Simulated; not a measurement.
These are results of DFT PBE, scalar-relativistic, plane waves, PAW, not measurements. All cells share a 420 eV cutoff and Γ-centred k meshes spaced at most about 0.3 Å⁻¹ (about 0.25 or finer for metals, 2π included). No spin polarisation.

All energies are static (0 K, no zero-point motion).

Two relaxed structures of HfZrSe₃:

A.

```
CELL_PARAMETERS angstrom
3.84159 0.00000 0.00000
-1.92080 3.32692 0.00000
0.00000 0.00000 10.02130
ATOMIC_POSITIONS crystal
Zr 0.33333 0.66667 0.48249
Hf 0.00000 0.00000 0.16961
Se 0.33333 0.66667 0.01722
Se 0.66667 0.33333 0.32346
Se 0.00000 0.00000 0.63723
```

B.

```
CELL_PARAMETERS angstrom
3.32158 1.91771 6.29057
-3.32158 1.91771 6.29057
0.00000 -3.83543 6.29057
ATOMIC_POSITIONS crystal
Zr 0.66621 0.66621 0.66621
Zr 0.33379 0.33379 0.33379
Hf 0.83181 0.83181 0.83181
Hf 0.16819 0.16819 0.16819
Se 0.91780 0.58371 0.24504
Se 0.24504 0.91780 0.58371
Se 0.58371 0.24504 0.91780
Se 0.08220 0.41629 0.75496
Se 0.75496 0.08220 0.41629
Se 0.41629 0.75496 0.08220
```

Question: Which form is favoured at zero pressure, and by what margin per atom?

Answer: B is lower, by 23 meV/atom. A has space group P3m1 (No. 156), 25.6 Å³/atom and no gap on its mesh; B has Zr and Hf ordered on corundum sites, space group R-3 (No. 148), 24.0 Å³/atom and no gap. In A, Zr is surrounded by 6 Se at 2.71–2.73 Å, 3 Hf at 3.84 Å and 6 Zr at 3.84 Å; Hf is surrounded by 6 Se at 2.69–2.70 Å, 3 Zr at 3.84 Å and 6 Hf at 3.84 Å; Se on its first site is surrounded by 3 Hf at 2.69 Å; 2 more sites not described. In B, around Zr lie 6 Se at 2.73–2.74 Å and 1 Hf at 3.13 Å; around Hf lie 6 Se at 2.69–2.71 Å and 1 Zr at 3.13 Å; around Se lie 2 Hf at 2.69–2.71 Å and 2 Zr at 2.73–2.74 Å. Both come from invented guesses. The lowest form computed isn't among them: it has space group R-3 (No. 148), 23.6 Å³/atom and lies 74 meV/atom below the best shown.

The k mesh leaves some 4 meV/atom of noise in the energy of each metallic cell. No dispersion correction is applied, so the spacing and binding between layers, chains or molecules are poorly described (P3m1), and this can change margins and order among such cells. Spin–orbit coupling, which can matter for Hf, is left out. Cells relaxed within their symmetry can be saddle points. Some types were kept out of the candidates beforehand, so the set may lack a known form.
